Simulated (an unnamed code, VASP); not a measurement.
One calculation of CO2, two programs

```
CELL_PARAMETERS angstrom
0.00000 2.25112 2.25112
2.25112 0.00000 2.25112
2.25112 2.25112 0.00000
ATOMIC_POSITIONS crystal
C 0.00000 0.00000 0.00000
O 0.25000 0.25000 0.25000
O 0.75000 0.75000 0.75000
```

The cell was built by a generator and needn't be a form met in nature.

Alike in both runs: functional PBE; k mesh 7 × 7 × 7; no spin polarisation.

The unnamed code relaxed the structure, and its values are those at the end. VASP's run is a single point on that final structure, the one shown.

```csv
,VASP,unnamed code
version,VASP 6.6.1,unnamed code
potentials or method,"VASP PAW PBE potentials, release 64 (C, O)",PAW plane waves
plane-wave cutoff (eV),520,420
occupations,"fermi-dirac, width 0.1 eV",fermi-dirac
valence electrons in the cell,16,16
```

VASP gave:

- gap on the k mesh at the Fermi level (eV): none
- pressure (GPa): -0.2

**Question.** Which values does the unnamed code return?

**Answer.** gap on the k mesh at the Fermi level (eV): none; pressure (GPa): 0.0.

A gap of «none» marks a metal or a gap that the smearing closes. The unnamed code warned: «end_state_compared».
